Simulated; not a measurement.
## A plane-wave run on ZrMo2

input.yaml

```yaml
crystal:
  lattice:
    - [0.0, 3.824308, 3.824308]
    - [3.824308, 0.0, 3.824308]
    - [3.824308, 3.824308, 0.0]
  atoms:
    - { symbol: Zr, position: [0.0, 0.0, 0.0] }
    - { symbol: Zr, position: [0.25, 0.25, 0.25] }
    - { symbol: Mo, position: [0.625, 0.625, 0.625] }
    - { symbol: Mo, position: [0.125, 0.625, 0.625] }
    - { symbol: Mo, position: [0.625, 0.625, 0.125] }
    - { symbol: Mo, position: [0.625, 0.125, 0.625] }
  symmetry: { tolerance: 0.0003 }
kpoints:
  mp_grid: { grid: [8, 8, 8], shift: [0, 0, 0] }
  band_path:
    path:
      - [0.0, 0.0, 0.0]
      - [0.5, 0.0, 0.5]
      - [0.625, 0.25, 0.625]
      - [0.375, 0.375, 0.75]
      - [0.0, 0.0, 0.0]
      - [0.5, 0.5, 0.5]
      - [0.5, 0.25, 0.75]
      - [0.5, 0.0, 0.5]
    npoints: 8
magnetization:
  spin_polarized: false
scf:
  occupations: { method: gaussian, width: 0.2433 }
  lower_state_search: "off"
  max_iter: 200
hamiltonian:
  pseudopotentials: { kind: paw }
  xc: pbe
basis:
  ecutwfc: 420
  fft_grid_basis: typed
output:
  forces: true
  stress: true
  eigenvalues: true
  bader: true
  populations: true
  elf: true
  write_potential: true
  volumetric_format: npy
  dos:
    e_range: [-12, 8]
    de: 0.05
    projected: { site_lists: { Mo: [Mo], Zr: [Zr] } }
checkpoint:
  read: saved_state
```

The run starts from an earlier solution of this cell. 

Excerpt of what it printed:

```
Free energy (F): -28192.6209 eV
Harris-Foulkes:  -28192.6209 eV  (|F-HF|=2.80e-10)
Internal energy: -28192.5265 eV  (E = F + TS)
E sigma→0 (E₀):  -28192.5737 eV
Entropy (-TS):   -0.0944 eV (-15.740 meV/atom)
Fermi energy:    17.1475 eV
--- Per-component energies (eV) ---
  E_band       = -526.6370
  E_kinetic    = 2423.5402
  E_local      = -5020.5141  (includes V_loc(G=0)·N_el)
  E_nonlocal   = 730.3410
  E_hartree    = 1685.7895
  E_xc         = -1055.4904
  E_vxc        = -1295.3978  (∫ρ·V_xc dr)
  E_paw        = -18712.5779  (= ΣΔE_a)
  E_vpaw       = -736.1846  (= ΣTr[D̂ρ^β])
  E_aug_tail   = 0.0002  (compensation charges beyond the density's cutoff)
  E_ewald      = -8243.6150
  E_smearing   = -0.0944  (= −TS)
--- Stress (GPa, compression-positive) ---
       -2.7768       0.0000       0.0000
        0.0000      -2.7768       0.0000
        0.0000       0.0000      -2.7768
  P = ⅓ Tr σ = -2.7768 GPa (-27.768 kbar)
--- Löwdin populations: 6 sites ---
  site symbol       q [e]
     0     Zr     11.6414
     1     Zr     11.6414
     2     Mo     14.0683
     3     Mo     14.0683
     4     Mo     14.0683
     5     Mo     14.0683
  spilling = 0.0056 (of n_electrons = 80.0000)
```

Absolute energies hang on the potentials; compare differences alone.

Origin: a known structure type with other elements, at an estimated volume, so it need not be a known compound. Caveats: wide smearing.

The run behind this (6 atoms in its input) took 43 s (wall time) on one thread (processor not recorded). The program was a development build.
